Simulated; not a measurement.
# armchair WS2 nanoribbon (N = 8, bare edges): bands under strain, part 2 of 3

Aim: is the armchair WS2 nanoribbon (N = 8, bare edges) a metal or a semiconductor?

DFT PBE, plane waves, PAW; relaxation of a wire's period (the session's first sound run).

So far. Step 2 (Relaxing the period): The cell's length comes to 5.476 Å with no moment.

## (3) The perfect wire

This step: DFT PBE, plane waves, PAW; bands of a perfect wire.

At the relaxed period the bands are computed along the axis; those that cross an energy going forward count the channels that a perfect wire would open there.

Contents of input.yaml:

```yaml
crystal:
  lattice:
    - [18.13, 0.0, 0.0]
    - [0.0, 10.14, 0.0]
    - [0.0, 0.0, 5.4757910924]
  atoms:
    - { symbol: W, position: [0.206791403, 0.5, 0.031574807] }
    - { symbol: W, position: [0.367851878, 0.5, 0.991722799] }
    - { symbol: W, position: [0.543934661, 0.5, 0.00161812] }
    - { symbol: W, position: [0.725851266, 0.5, 0.010622206] }
    - { symbol: S, position: [0.186373531, 0.656960357, 0.322550216] }
    - { symbol: S, position: [0.186373531, 0.343039643, 0.322550216] }
    - { symbol: S, position: [0.365549497, 0.65110789, 0.334502311] }
    - { symbol: S, position: [0.365549497, 0.34889211, 0.334502311] }
    - { symbol: S, position: [0.543202259, 0.655852934, 0.334179656] }
    - { symbol: S, position: [0.543202259, 0.344147066, 0.334179656] }
    - { symbol: S, position: [0.718263516, 0.661329536, 0.324332183] }
    - { symbol: S, position: [0.718263516, 0.338670464, 0.324332183] }
    - { symbol: W, position: [0.274148734, 0.5, 0.510622206] }
    - { symbol: W, position: [0.456065339, 0.5, 0.50161812] }
    - { symbol: W, position: [0.632148122, 0.5, 0.491722799] }
    - { symbol: W, position: [0.793208597, 0.5, 0.531574807] }
    - { symbol: S, position: [0.281736484, 0.661329536, 0.824332183] }
    - { symbol: S, position: [0.281736484, 0.338670464, 0.824332183] }
    - { symbol: S, position: [0.456797741, 0.655852934, 0.834179656] }
    - { symbol: S, position: [0.456797741, 0.344147066, 0.834179656] }
    - { symbol: S, position: [0.634450503, 0.65110789, 0.834502311] }
    - { symbol: S, position: [0.634450503, 0.34889211, 0.834502311] }
    - { symbol: S, position: [0.813626469, 0.656960357, 0.822550216] }
    - { symbol: S, position: [0.813626469, 0.343039643, 0.822550216] }
kpoints:
  mp_grid: { grid: [1, 1, 15] }
  band_path: { path: ["Γ", Z], npoints: 90 }
scf:
  occupations: { method: fermi_dirac, width: 0.05 }
hamiltonian:
  xc: pbe
output:
  dos: { e_range: [-5, 4] }
  write_potential: true
  write_density: true
  volumetric_format: npy
```

Started as:

```
dft run input.yaml --threads 4 --pin off --max-ram 16384MiB --backend cpu --events-out ev --progress --plain --runs-dir out
```

Numbers of over 12 decimals in the logs are rounded to 6 here.

Log:

```text
[...]
Crystal: 24 atoms, lattice volume = 1006.660 Å³
Basis set: ecut = 420 eV, 19663 PW (Γ)
Bands: 128, of which v1, the nominal top of the filled ones, is band 104 counted from 1 (103 counted from 0)
Symmetry: 4 space group operations
[...]
k-points: 8 of 15 (time reversal used)
[...]
SCF iter   1: F=—  HF=-97523.216026 eV  |F-HF|=—  |Δ(HF+E_count)|=         —  Δρ=7.44e-3  dr2=9.15e-1  ethr=1.77e-3  ⟨swp⟩=7.8  Hψ=4600  notcnv=0  defer=14
[...]
SCF iter  13: F=-97523.165524 eV  HF=-97523.165524 eV  |F-HF|=4.58e-9  |Δ(HF+E_count)|=   1.12e-8  Δρ=1.17e-6  dr2=1.25e-8  ethr=4.81e-11  ⟨swp⟩=10.2  Hψ=3489  notcnv=0
SCF 1 converged in 13 iterations: F = -97523.165524 eV  dr2 = 1.25e-8
[...]
NSCF: frozen V_eff on 91 k-points
WARN: The output density's exchange-correlation potential varies sharply where the density is thin. Do not read a vacuum level from v_tot or v_xc, or from such a field of the output density. On a cell that repeats whose density bears no net charge and no dipole along the vacuum's axis use v_es (v_loc + v_h of the components); under efield.dipole_correction with no amplitude use v_es + v_field, which holds any externa [...]
SCF converged after 13 iterations
Free energy (F): -97523.165524 eV
[...]
Internal energy: -97523.161096 eV  (E = F + TS)
E sigma→0 (E₀):  -97523.163310 eV
Entropy (-TS):   -0.004427 eV (-0.184 meV/atom)
Fermi energy:    1.921718 eV
[...]
--- Band table (eV; the first three rows and the last of 8) ---
  k-point 0: bands = [... 100 lower, 1.1341, 1.2674, 1.6067, 1.6667, 2.1207, 2.2203, 2.3948, 2.4126, ... 20 higher]
  k-point 1: bands = [... 100 lower, 1.1418, 1.2537, 1.6170, 1.6568, 2.1514, 2.2401, 2.3918, 2.4136, ... 20 higher]
  k-point 2: bands = [... 100 lower, 1.1607, 1.2168, 1.6218, 1.6296, 2.2425, 2.3146, 2.3847, 2.4151, ... 20 higher]
  k-point 7: bands = [... 100 lower, 1.1797, 1.1925, 1.5214, 1.5342, 2.3860, 2.3903, 2.7591, 2.7736, ... 20 higher]
```

The job ended after 3.5 min (4 threads of Intel Xeon Platinum 8488C (Sapphire Rapids), shared host; peak memory 6.9 GiB; 14 min of CPU time).

Numbers from this step:

* energy at zero smearing: -97523.1633 eV
* band gap: 0.4540 eV

The electronic bands at the labelled points (eV, zero at the Fermi level; v1 is the highest filled band, c1 the lowest empty one):

| point | v4 | v3 | v2 | v1 | c1 | c2 | c3 | c4 |
| --- | --- | --- | --- | --- | --- | --- | --- | --- |
| Γ | -0.79 | -0.65 | -0.32 | -0.26 | 0.20 | 0.30 | 0.47 | 0.49 |
| halfway | -0.81 | -0.73 | -0.38 | -0.31 | 0.45 | 0.49 | 0.58 | 0.64 |
| Z | -0.73 | -0.73 | -0.40 | -0.40 | 0.47 | 0.47 | 0.84 | 0.84 |

The gap is 0.454 eV, with spin left out.

On this path the gap is direct, 0.45 eV, with the valence top at Γ and the conduction bottom at Γ.

## (4) At a strained period, period over the relaxed period 0.96, k-mesh 1×1×12

This step: DFT PBE, plane waves, PAW; relaxation at a fixed period.

The period is set to 0.96 times the relaxed one and the atoms relax within it: strain changes bond lengths and angles, which shifts the bands against each other. Against the first PBE run of this kind, the mesh along the wire has 12 points against 15.

The cell differs from the one that the last finished run ended in (c 5.476 → 5.257 Å).

Changes to input.yaml since step 3:

```diff
@@ -4,5 +4,5 @@
     - [0.0, 10.14, 0.0]
-    - [0.0, 0.0, 5.4757910924]
+    - [0.0, 0.0, 5.2567594487]
   atoms:
-    - { symbol: W, position: [0.206791403, 0.5, 0.031574807] }
+    - { symbol: W, position: [0.206791403, 0.5, 0.031574807], spin: 0.3 }
     - { symbol: W, position: [0.367851878, 0.5, 0.991722799] }
@@ -21,3 +21,3 @@
     - { symbol: W, position: [0.632148122, 0.5, 0.491722799] }
-    - { symbol: W, position: [0.793208597, 0.5, 0.531574807] }
+    - { symbol: W, position: [0.793208597, 0.5, 0.531574807], spin: 0.3 }
     - { symbol: S, position: [0.281736484, 0.661329536, 0.824332183] }
@@ -30,4 +30,6 @@
     - { symbol: S, position: [0.813626469, 0.343039643, 0.822550216] }
+magnetization:
+  spin_polarized: true
 kpoints:
-  mp_grid: { grid: [1, 1, 15] }
+  mp_grid: { grid: [1, 1, 12] }
   band_path: { path: ["Γ", Z], npoints: 90 }
@@ -37,6 +39,6 @@
   xc: pbe
+relax:
+  max_steps: 40
+  f_tol: 0.02
 output:
-  dos: { e_range: [-5, 4] }
-  write_potential: true
-  write_density: true
-  volumetric_format: npy
+  stress: true
```

Log:

```text
Warning: output.stress: scf.convergence.dr2_threshold = 1e-7 eV (the SCF's general default) is looser than the 2.4e-9 eV advised for a printed stress (1e-10 eV for each atom of the cell: 24). What an SCF threshold leaves in a stress goes as its square root, and in the free energy as the threshold itself, and one threshold admits the most on a small cell: [figures from the program's tests cut] Every solve of this run  [...]
[...]
Crystal: 24 atoms, lattice volume = 966.393 Å³
Basis set: ecut = 420 eV, 18865 PW (Γ), exchange–correlation on 250×144×72 points (8 copies of the dense FFT grid, shifted against one another)
Bands: 129, of which v1, the nominal top of the filled ones, is band 104 counted from 1 (103 counted from 0)
Symmetry: 4 space group operations
[...]
k-points: 7 of 12 (time reversal used)
[...]
Starting moments: Σ|m| = 0.6 μB on 2 of 24 sites
[...]
SCF iter   1: F=—  HF=-97527.732721 eV  |F-HF|=—  |Δ(HF+E_count)|=         —  Δρ=1.79e-2 (↑1.79e-2 ↓1.74e-2)  dr2=1.78e1  dr2_m=1.38e-2  M=0.001 μB ∫|m|=0.435 μB  β_m=0.30  ethr=3.10e-3  ⟨swp⟩=7.0  Hψ=8055  notcnv=0  defer=6
[...]
SCF iter  14: F=-97522.513601 eV  HF=-97522.513601 eV  |F-HF|=2.10e-8  |Δ(HF+E_count)|=   7.09e-8  Δρ=9.15e-7 (↑4.90e-7 ↓9.15e-7)  dr2=2.86e-8  dr2_m=2.45e-9  M=0.000 μB ∫|m|=0.000 μB  ethr=3.66e-11  ⟨swp⟩=2.2  Hψ=3313  notcnv=0
[...]
SCF 1 converged in 14 iterations: F = -97522.513601 eV  dr2 = 2.86e-8
[...]
relax step   1: F+E_penalty+E_count = -97522.51360096 eV  Δ(F+E_penalty+E_count) = +0.000e0 eV  max|allowed force component| = 1.058e0 eV/Å  Δτ_max = 0.0000 Å  (14 SCF iters, dr2 threshold 1.00e-5 eV, accepted)
[...]
SCF iter  10: F=-97522.676376 eV  HF=-97522.676423 eV  |F-HF|=4.69e-5  |Δ(HF+E_count)|=   2.95e-5  Δρ=1.86e-5 (↑1.86e-5 ↓1.83e-5)  dr2=5.06e-5  dr2_m=7.22e-10  M=-0.000 μB ∫|m|=0.000 μB  ethr=4.56e-9  ⟨swp⟩=2.0  Hψ=5599  notcnv=0
[...]
SCF 2 converged in 10 iterations: F = -97522.676376 eV  dr2 = 5.06e-5
relax step   2: F+E_penalty+E_count = -97522.67637637 eV  Δ(F+E_penalty+E_count) = -1.628e-1 eV  max|allowed force component| = 6.131e-1 eV/Å  Δτ_max = 0.1929 Å  (10 SCF iters, dr2 threshold 7.00e-5 eV, accepted)
SCF iter   1: F=—  HF=-97522.774343 eV  |F-HF|=—  |Δ(HF+E_count)|=         —  Δρ=2.50e-3 (↑2.43e-3 ↓2.50e-3)  dr2=2.22e-1  dr2_m=1.44e-3  M=-0.000 μB ∫|m|=0.018 μB  β_m=0.30  ethr=1.61e-3  ⟨swp⟩=4.3  Hψ=3754  notcnv=0  defer=202
[...]
SCF iter  10: F=-97522.747582 eV  HF=-97522.747593 eV  |F-HF|=1.08e-5  |Δ(HF+E_count)|=   5.92e-6  Δρ=9.48e-6 (↑8.58e-6 ↓9.48e-6)  dr2=1.16e-5  dr2_m=2.86e-9  M=-0.000 μB ∫|m|=0.000 μB  ethr=7.63e-10  ⟨swp⟩=1.0  Hψ=5152  notcnv=0
[...]
SCF 3 converged in 10 iterations: F = -97522.747582 eV  dr2 = 1.16e-5
relax step   3: F+E_penalty+E_count = -97522.74758199 eV  Δ(F+E_penalty+E_count) = -7.121e-2 eV  max|allowed force component| = 1.581e-1 eV/Å  Δτ_max = 0.1000 Å  (10 SCF iters, dr2 threshold 2.35e-5 eV, accepted)
[...]
relax step   4: F+E_penalty+E_count = -97522.74996427 eV  Δ(F+E_penalty+E_count) = -2.382e-3 eV  max|allowed force component| = 1.076e-1 eV/Å  Δτ_max = 0.0043 Å  (6 SCF iters, dr2 threshold 1.66e-6 eV, accepted)
[...]
relax step   5: F+E_penalty+E_count = -97522.75129356 eV  Δ(F+E_penalty+E_count) = -1.329e-3 eV  max|allowed force component| = 2.231e-2 eV/Å  Δτ_max = 0.0066 Å  (7 SCF iters, dr2 threshold 7.70e-7 eV, accepted)
SCF iter   1: F=—  HF=-97522.751640 eV  |F-HF|=—  |Δ(HF+E_count)|=         —  Δρ=1.54e-4 (↑1.54e-4 ↓1.52e-4)  dr2=5.97e-4  dr2_m=4.56e-6  M=0.000 μB ∫|m|=0.001 μB  β_m=0.65  ethr=3.22e-6  ⟨swp⟩=2.1  Hψ=3294  notcnv=0  defer=202
[...]
SCF iter   9: F=-97522.751502 eV  HF=-97522.751502 eV  |F-HF|=6.85e-9  |Δ(HF+E_count)|=   3.96e-9  Δρ=3.13e-7 (↑3.02e-7 ↓3.13e-7)  dr2=9.74e-9  dr2_m=5.40e-12  M=0.000 μB ∫|m|=0.000 μB  ethr=1.18e-11  ⟨swp⟩=2.0  Hψ=5000  notcnv=0
[...]
SCF 6 converged in 9 iterations: F = -97522.751502 eV  dr2 = 9.74e-9
relax step   6: F+E_penalty+E_count = -97522.75150189 eV  Δ(F+E_penalty+E_count) = -2.083e-4 eV  max|allowed force component| = 1.388e-2 eV/Å  Δτ_max = 0.0056 Å  (9 SCF iters, accepted)
[...]
the band table was solved once a step of the walk had ended and its energy, with any forces and stress, was formed, with the checks that follow a solve (9442 applications of the Hamiltonian). They found nothing against the state; the energy, forces and stress were not computed again (output.eigenvalues in the input reference)
[...]
SCF converged after 9 iterations
Magnetization: 0.0000 μB (104.0000 up, 104.0000 down)
Absolute magnetization: 0.0000 μB (∫|ρ↑−ρ↓|, with the PAW one-centre terms)
[...]
Per-site moments (μB) at R_I (Å): [(8.866832952312288e-7, 0.944261), (-1.4462729299035935e-7, 0.985095), (2.2175370939046947e-8, 0.982625), (-7.66351530742121e-7, 0.973287), (-8.196146138415375e-8, 0.944261), (-8.19614613965804e-8, 0.944261), (5.770784692013459e-8, 0.985095), (5.77078468761738e-8, 0.985095), (-1.1758326377401196e-8, 0.982625), (-1.1758326402334254e-8, 0.982625), (-2.5282106993611107e-8, 0.973287), (- [...]
Free energy (F): -97522.751502 eV
[...]
Internal energy: -97522.746396 eV  (E = F + TS)
E sigma→0 (E₀):  -97522.748949 eV
Entropy (-TS):   -0.005106 eV (-0.213 meV/atom)
Fermi energy:    2.221619 eV
[...]
--- Forces (eV/Å), atoms counted from 1 ---
  atom   1  W      0.00748246     0.00000000     0.00435010
  atom   2  W     -0.00056430     0.00000000    -0.01388054
  atom   3  W     -0.00378072     0.00000000     0.00411913
  atom   4  W      0.00051150     0.00000000     0.01016344
  atom   5  S     -0.00573024    -0.00075362    -0.00195420
  atom   6  S     -0.00573024     0.00075362    -0.00195420
  atom   7  S      0.00213854     0.00140750    -0.00747637
  atom   8  S      0.00213854    -0.00140750    -0.00747637
  atom   9  S      0.00796940    -0.00027098     0.00446328
  atom  10  S      0.00796940     0.00027098     0.00446328
  atom  11  S     -0.00297195    -0.00218440     0.00258848
  atom  12  S     -0.00297195     0.00218440     0.00258848
  atom  13  W     -0.00051150     0.00000000     0.01016344
  atom  14  W      0.00378072     0.00000000     0.00411913
  atom  15  W      0.00056430     0.00000000    -0.01388054
  atom  16  W     -0.00748246     0.00000000     0.00435010
  atom  17  S      0.00297195    -0.00218440     0.00258848
  atom  18  S      0.00297195     0.00218440     0.00258848
  atom  19  S     -0.00796940    -0.00027098     0.00446328
  atom  20  S     -0.00796940     0.00027098     0.00446328
  atom  21  S     -0.00213854     0.00140750    -0.00747637
  atom  22  S     -0.00213854    -0.00140750    -0.00747637
  atom  23  S      0.00573024    -0.00075362    -0.00195420
  atom  24  S      0.00573024     0.00075362    -0.00195420
  max |Σ_I F_I| component: 1.10e-5 eV/Å
--- Stress (GPa, compression-positive) ---
       -0.008870       0.000000       0.000000
        0.000000       0.038048       0.000000
        0.000000       0.000000       3.347213
  P = ⅓ Tr σ = 1.1255 GPa (11.255 kbar)
--- Band table (eV; the first three rows and the last of 14) ---
  k-point 0 ↑: bands = [... 100 lower, 1.5340, 1.5377, 1.9840, 1.9852, 2.4051, 2.4772, 2.6968, 2.7439, ... 21 higher]
  k-point 1 ↑: bands = [... 100 lower, 1.5287, 1.5461, 1.9592, 1.9783, 2.4666, 2.5296, 2.6916, 2.7420, ... 21 higher]
  k-point 2 ↑: bands = [... 100 lower, 1.5178, 1.5628, 1.8694, 1.9274, 2.6416, 2.6830, 2.7003, 2.7365, ... 21 higher]
  k-point 6 ↓: bands = [... 100 lower, 1.5348, 1.5348, 1.6523, 1.6523, 2.7151, 2.7151, 3.0855, 3.0855, ... 21 higher]
--- Relaxed structure (6 steps of the walk, 6 accepted, 0 SCFs on fresh bases) ---
  F+E_penalty+E_count = -97522.75150189 eV   max|allowed force component| = 1.388e-2 eV/Å
  atoms:
    - { symbol: W, position: [0.202101, 0.5, 0.021655] }
    - { symbol: W, position: [0.366488, 0.5, 0.990907] }
    - { symbol: W, position: [0.544543, 0.5, -0.00193941] }
    - { symbol: W, position: [0.727953, 0.5, 0.00769352] }
    - { symbol: S, position: [0.181096, 0.656889, 0.326276] }
    - { symbol: S, position: [0.181096, 0.343111, 0.326276] }
    - { symbol: S, position: [0.364234, 0.653252, 0.335775] }
    - { symbol: S, position: [0.364234, 0.346748, 0.335775] }
    - { symbol: S, position: [0.543904, 0.657184, 0.334831] }
    - { symbol: S, position: [0.543904, 0.342816, 0.334831] }
    - { symbol: S, position: [0.720207, 0.662792, 0.327294] }
    - { symbol: S, position: [0.720207, 0.337208, 0.327294] }
    - { symbol: W, position: [0.272047, 0.5, 0.507694] }
    - { symbol: W, position: [0.455457, 0.5, 0.498061] }
    - { symbol: W, position: [0.633512, 0.5, 0.490907] }
    - { symbol: W, position: [0.797899, 0.5, 0.521655] }
    - { symbol: S, position: [0.279793, 0.662792, 0.827294] }
    - { symbol: S, position: [0.279793, 0.337208, 0.827294] }
    - { symbol: S, position: [0.456096, 0.657184, 0.834831] }
    - { symbol: S, position: [0.456096, 0.342816, 0.834831] }
    - { symbol: S, position: [0.635766, 0.653252, 0.835775] }
    - { symbol: S, position: [0.635766, 0.346748, 0.835775] }
    - { symbol: S, position: [0.818904, 0.656889, 0.826276] }
    - { symbol: S, position: [0.818904, 0.343111, 0.826276] }
```

Elapsed: 8.6 min, on 4 threads; peak memory 10 GiB.

Step by step:

| step | energy less that of the first step (eV) | largest force component (eV/Å) |
| --- | --- | --- |
| 1 | 0.0000 | 1.0581 |
| 2 | -0.1628 | 0.6131 |
| 3 | -0.2340 | 0.1581 |
| 4 | -0.2364 | 0.1076 |
| 5 | -0.2377 | 0.0223 |
| 6 | -0.2379 | 0.0139 |

Forces are held to the 4 operations that the run works with; a distortion that breaks them can't arise in this run.

The atoms that moved most (Å):

| atom | dx | dy | dz | length |
| --- | --- | --- | --- | --- |
| W16 | 0.085 | 0.000 | -0.052 | 0.100 |
| W1 | -0.085 | 0.000 | -0.052 | 0.100 |
| S6 | -0.096 | 0.001 | 0.020 | 0.098 |
| S5 | -0.096 | -0.001 | 0.020 | 0.098 |
| S24 | 0.096 | 0.001 | 0.020 | 0.098 |
| S23 | 0.096 | -0.001 | 0.020 | 0.098 |
| S17 | -0.035 | 0.015 | 0.016 | 0.041 |
| S11 | 0.035 | 0.015 | 0.016 | 0.041 |

Final coordinates:

```xyz
24
Lattice="18.1300 0.0000 0.0000 0.0000 10.1400 0.0000 0.0000 0.0000 5.2568" Properties=species:S:1:pos:R:3
W     3.6641    5.0700    0.1138
W     6.6444    5.0700    5.2090
W     9.8726    5.0700   -0.0102
W    13.1978    5.0700    0.0404
S     3.2833    6.6609    1.7152
S     3.2833    3.4791    1.7152
S     6.6036    6.6240    1.7651
S     6.6036    3.5160    1.7651
S     9.8610    6.6638    1.7601
S     9.8610    3.4762    1.7601
S    13.0574    6.7207    1.7205
S    13.0574    3.4193    1.7205
W     4.9322    5.0700    2.6688
W     8.2574    5.0700    2.6182
W    11.4856    5.0700    2.5806
W    14.4659    5.0700    2.7422
S     5.0726    6.7207    4.3489
S     5.0726    3.4193    4.3489
S     8.2690    6.6638    4.3885
S     8.2690    3.4762    4.3885
S    11.5264    6.6240    4.3935
S    11.5264    3.5160    4.3935
S    14.8467    6.6609    4.3435
S    14.8467    3.4791    4.3435
```

Numbers from this step:

```
energy at zero smearing : -97522.7489 eV
band gap                : 0.42 eV
```

The gap is 0.42 eV, against 0.454 eV under PBE at the relaxed period, with no moment.

## (5) Strain along the wire, period over the relaxed period 0.98, k-mesh 1×1×12

The period is set to 0.98 times the relaxed one and the atoms relax within it: strain changes bond lengths and angles, which shifts the bands against each other. Against the first PBE run of this kind, the mesh along the wire has 12 points against 15.

The cell differs from the one that the last finished run ended in (c 5.257 → 5.366 Å).

Changes to input.yaml since step 4:

```diff
@@ -4,3 +4,3 @@
     - [0.0, 10.14, 0.0]
-    - [0.0, 0.0, 5.2567594487]
+    - [0.0, 0.0, 5.3662752705]
   atoms:
```

Log:

```text
[...]
Crystal: 24 atoms, lattice volume = 986.526 Å³
Basis set: ecut = 420 eV, 19213 PW (Γ), exchange–correlation on 250×144×72 points (8 copies of the dense FFT grid, shifted against one another)
Bands: 129, of which v1, the nominal top of the filled ones, is band 104 counted from 1 (103 counted from 0)
[...]
- { symbol: W, position: [0.455803, 0.5, 0.499808] }
    - { symbol: W, position: [0.632808, 0.5, 0.491218] }
    - { symbol: W, position: [0.795373, 0.5, 0.526975] }
[...]
- { symbol: S, position: [0.635064, 0.652167, 0.834957] }
    - { symbol: S, position: [0.635064, 0.347833, 0.834957] }
    - { symbol: S, position: [0.816142, 0.657071, 0.824310] }
    - { symbol: S, position: [0.816142, 0.342929, 0.824310] }
[key lines of the parts left out:]
SCF converged after 7 iterations
Magnetization: 0.0000 μB (104.0000 up, 104.0000 down)
Free energy (F): -97523.062992 eV
Fermi energy:    2.063314 eV
P = ⅓ Tr σ = 0.5505 GPa (5.505 kbar)
```

It took 8.4 min on 4 threads; peak memory 11 GiB.

Relaxation path:

| step | energy less that of the first step (eV) | largest force component (eV/Å) |
| --- | --- | --- |
| 1 | 0.0000 | 0.5151 |
| 2 | -0.0311 | 0.3364 |
| 3 | -0.0557 | 0.0823 |
| 4 | -0.0563 | 0.0567 |
| 5 | -0.0568 | 0.0047 |

The run keeps the 4 symmetry operations that it works with, so distortions that break them were not tested.

The atoms that moved most (Å):

| atom | dx | dy | dz | length |
| --- | --- | --- | --- | --- |
| S6 | -0.046 | -0.001 | 0.009 | 0.047 |
| S5 | -0.046 | 0.001 | 0.009 | 0.047 |
| S24 | 0.046 | -0.001 | 0.009 | 0.047 |
| S23 | 0.046 | 0.001 | 0.009 | 0.047 |
| W1 | -0.039 | 0.000 | -0.025 | 0.046 |
| W16 | 0.039 | 0.000 | -0.025 | 0.046 |
| S17 | -0.016 | 0.008 | 0.009 | 0.020 |
| S11 | 0.016 | 0.008 | 0.009 | 0.020 |

Final coordinates:

```xyz
24
Lattice="18.1300 0.0000 0.0000 0.0000 10.1400 0.0000 0.0000 0.0000 5.3663" Properties=species:S:1:pos:R:3
W     3.7099    5.0700    0.1448
W     6.6572    5.0700    5.3191
W     9.8663    5.0700   -0.0010
W    13.1775    5.0700    0.0514
S     3.3333    6.6627    1.7403
S     3.3333    3.4773    1.7403
S     6.6163    6.6130    1.7975
S     6.6163    3.5270    1.7975
S     9.8543    6.6574    1.7941
S     9.8543    3.4826    1.7941
S    13.0380    6.7142    1.7492
S    13.0380    3.4258    1.7492
W     4.9525    5.0700    2.7345
W     8.2637    5.0700    2.6821
W    11.4728    5.0700    2.6360
W    14.4201    5.0700    2.8279
S     5.0920    6.7142    4.4323
S     5.0920    3.4258    4.4323
S     8.2757    6.6574    4.4772
S     8.2757    3.4826    4.4772
S    11.5137    6.6130    4.4806
S    11.5137    3.5270    4.4806
S    14.7967    6.6627    4.4235
S    14.7967    3.4773    4.4235
```

The gap is 0.439 eV, against 0.454 eV under PBE at the relaxed period, with no moment.

[end of part 2 of 3]

[Logs are printed without paths, hosts, clocks, repeated set-up lines and the standing remarks that a program may print on its own settings, such as how far it seeks lower states.]

[Hosts, paths, dates, database ids (printed as entryN), source tags and the programs' standing remarks are cut or masked in the printed files.]
